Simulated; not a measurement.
Level of theory: DFT PBE, scalar-relativistic, plane waves, PAW. All cells share a 420 eV cutoff and Γ-centred k meshes spaced at most about 0.3 Å⁻¹ (about 0.25 or finer for metals, 2π included). No spin polarisation in the final relaxations.

Temperature and zero-point effects are left out.

Two relaxed structures of ZnCd3O4:

A.

```xyz
8
Lattice="4.6828 0.0000 0.0000 0.0000 4.6828 0.0000 0.0000 0.0000 4.6828" Properties=species:S:1:pos:R:3 pbc="T T T"
Zn    0.0000    0.0000    0.0000
Cd    2.3414    0.0000    2.3414
Cd    2.3414    2.3414    0.0000
Cd    0.0000    2.3414    2.3414
O     0.0000    2.3414    0.0000
O     2.3414    2.3414    2.3414
O     0.0000    0.0000    2.3414
O     2.3414    0.0000    0.0000
```

B.

```xyz
8
Lattice="3.3253 0.0000 0.0000 0.0000 3.3253 0.0000 0.0000 0.0000 9.2688" Properties=species:S:1:pos:R:3 pbc="T T T"
Zn    0.0000    0.0000    0.0000
Cd    1.6626    1.6626    2.2387
Cd    0.0000    0.0000    4.6344
Cd    1.6626    1.6626    7.0300
O     0.0000    0.0000    2.1492
O     1.6626    1.6626    4.6344
O     0.0000    0.0000    7.1196
O     1.6626    1.6626    0.0000
```

Task: Which arrangement of the elements on these sites is preferred, and by what margin?

Result: B is lower, by 20 meV/atom. The two share one framework of sites and differ in which element sits where. A has Zn and Cd ordered on rock salt sites, space group Pm-3m (No. 221), 12.8 Å³/atom and no gap on its mesh; B has Zn and Cd ordered on rock salt sites, space group P4/mmm (No. 123), 12.8 Å³/atom and no gap. Counting O atoms around Cd and Zn (those within 1.25 times the shortest such distance or 1.15 times the sum of covalent radii; a plus sign parts nearer from farther groups; the shortest distance is added where it is long for a bond), A has Zn 6 from 2.3 Å, Cd 6 and B has Zn 2+4, Cd 6. Both come from invented guesses. A third cell relaxed alike, in P-4m2, lies 55 meV/atom below the lower of the two.

The zero gap of Pm-3m, P4/mmm may come from the functional, which often closes small gaps. Cells relaxed within their symmetry can be saddle points.

Timing: 3 of the runs behind this (PBE cell relaxation; inputs of 8 atoms) took 37 s to 2.2 min of wall time each, on one thread of Intel Xeon at 2.7 GHz. Launch command: `dft run input.yaml --threads 1 --pin off --max-ram 2560MiB --backend cpu --events-out ev --progress --plain --runs-dir out`. The hosts were shared, so the times are rough. The program was a development build.
